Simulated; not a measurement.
Input

```yaml
crystal:
  lattice:
    - [-1.8156359731, 1.8156359731, 1.8156359731]
    - [1.8156359731, -1.8156359731, 1.8156359731]
    - [1.8156359731, 1.8156359731, -1.8156359731]
  atoms:
    - { symbol: Sc, position: [0.0, 0.0, 0.0] }
hamiltonian:
  xc: pbesol
  pseudopotentials:
    kind: paw
    paw:
      Sc: "pseudopotentials/Sc.paw"
basis:
  ecutwfc: 420
  fft_grid_basis: typed
kpoints:
  mp_grid: { grid: [20, 20, 20], shift: [0, 0, 0] }
magnetization:
  spin_polarized: false
scf:
  occupations: { method: fermi_dirac, width: 0.1 }
```

Output

```
Warning: the record states the generating functional pbe (its physics header spells it `PBE`), which answers neither for hamiltonian.xc's functional nor for the pbesol family's — results may be inconsistent (PPs are generated against a specific XC)
Engine: dft, aarch64-unknown-linux-gnu
Pseudopotentials: kind: paw
Pseudopotential: Sc, paw, valence charge 11, recommended cutoff 420 eV (normal) 
Functional definition: PBEsol
  exchange = pbesol_x
  correlation = pbesol_c
Crystal: 1 atoms, lattice volume = 23.941 Å³
Basis set: ecut = 420 eV, 459 PW (Γ)
Bands: 10, of which v1, the nominal top of the filled ones, is band 6 counted from 1 (5 counted from 0)
Symmetry: 48 space group operations
Space group: Im-3m (ITA 229), of the structure as read, at distance tolerance 2.9e-5 Å
k-points: 256 of 8000
Non-local potential: Sc, projectors of the file, l = 0: 3, l = 1: 2, l = 2: 3, l = 3: 1
PAW form: soft (Blöchl's): semilocal exchange-correlation on the pseudo side does not see the compensation charge
PAW frozen core: Sc, regenerated for the run's functional, and the local potential with it (the file was generated under x = pbe(κ = 0.804, μ = 0.2195149727645171), c = pbe(β = 0.06672455060314922))
PAW one-centre angular grid: Sc, 590 points (default); XC on 64 Gauss nodes
Initial density: superposition of atomic densities (neutral atoms: chi_scale 0, normalization atom), corrected by the library's trained network
Initial wavefunctions: pseudopotential atomic-orbital guess
Functional: x = pbesol(κ = 0.804, μ = 0.12345679012345678), c = pbesol(β = 0.046)
SCF iter   1: F=—  HF=-2111.299758 eV  |F-HF|=—  |Δ(HF+E_count)|=         —  Δρ=3.65e-3  dr2=2.85e-3  ethr=1.77e-3  ⟨swp⟩=4.1  Hψ=13325  notcnv=0
SCF iter   2: F=—  HF=-2111.298323 eV  |F-HF|=—  |Δ(HF+E_count)|=   1.44e-3  Δρ=7.64e-4  dr2=9.14e-5  ethr=2.59e-5  ⟨swp⟩=2.9  Hψ=6622  notcnv=0
SCF iter   3: F=—  HF=-2111.298328 eV  |F-HF|=—  |Δ(HF+E_count)|=   5.08e-6  Δρ=3.90e-4  dr2=1.85e-5  ethr=8.30e-7  ⟨swp⟩=2.0  Hψ=3145  notcnv=0
SCF iter   4: F=—  HF=-2111.298335 eV  |F-HF|=—  |Δ(HF+E_count)|=   7.09e-6  Δρ=5.52e-5  dr2=4.61e-7  ethr=1.69e-7  ⟨swp⟩=1.0  Hψ=2560  notcnv=0
iter 5 did not close the SCF: its close was put off for the readings that it lacked (scf_convergence_deferred on its scf_iter line)
SCF iter   5: F=-2111.298335 eV  HF=-2111.298335 eV  |F-HF|=2.58e-9  |Δ(HF+E_count)|=   1.22e-7  Δρ=4.99e-6  dr2=6.73e-9  ethr=4.19e-9  ⟨swp⟩=1.1  Hψ=2603  notcnv=0
SCF iter   6: F=-2111.298335 eV  HF=-2111.298335 eV  |F-HF|=3.14e-11  |Δ(HF+E_count)|=  7.26e-10  Δρ=5.31e-7  dr2=5.69e-11  ethr=6.12e-11  ⟨swp⟩=1.0  Hψ=6804  notcnv=0
SCF 1 converged in 6 iterations: F = -2111.298335 eV  dr2 = 5.69e-11
SCF converged after 6 iterations
Free energy (F): -2111.298335 eV
Harris-Foulkes:  -2111.298335 eV  (|F-HF|=3.14e-11)
Internal energy: -2111.219358 eV  (E = F + TS)
E sigma→0 (E₀):  -2111.258846 eV
Entropy (-TS):   -0.078977 eV (-78.977 meV/atom)
Fermi energy:    9.597342 eV
--- Per-component energies (eV) ---
  E_band       = -164.702251
  E_kinetic    = 260.400579
  E_local      = -830.556532  (includes V_loc(G=0)·N_el)
  E_nonlocal   = 84.440461
  E_hartree    = 282.553987
  E_xc         = -103.033993
  E_vxc        = -128.137745  (∫ρ·V_xc dr)
  E_paw        = -932.064298  (= ΣΔE_a)
  E_vpaw       = -115.956773  (= ΣTr[D̂ρ^β])
  E_aug_tail   = 0.000009  (compensation charges beyond the density's cutoff)
  E_ewald      = -873.088596
  E_core_change = 0.129025  (= ΣΔE_core)
  E_smearing   = -0.078977  (= −TS)
  E_closure    = 0.000000  (closes the sum)
  Σ components = -2111.298335   (vs F -2111.298335, Δ=0.00e0)
```

Run time: the run behind this took 1.6 s of wall time on 2 threads (processor not recorded). The program was a development build.
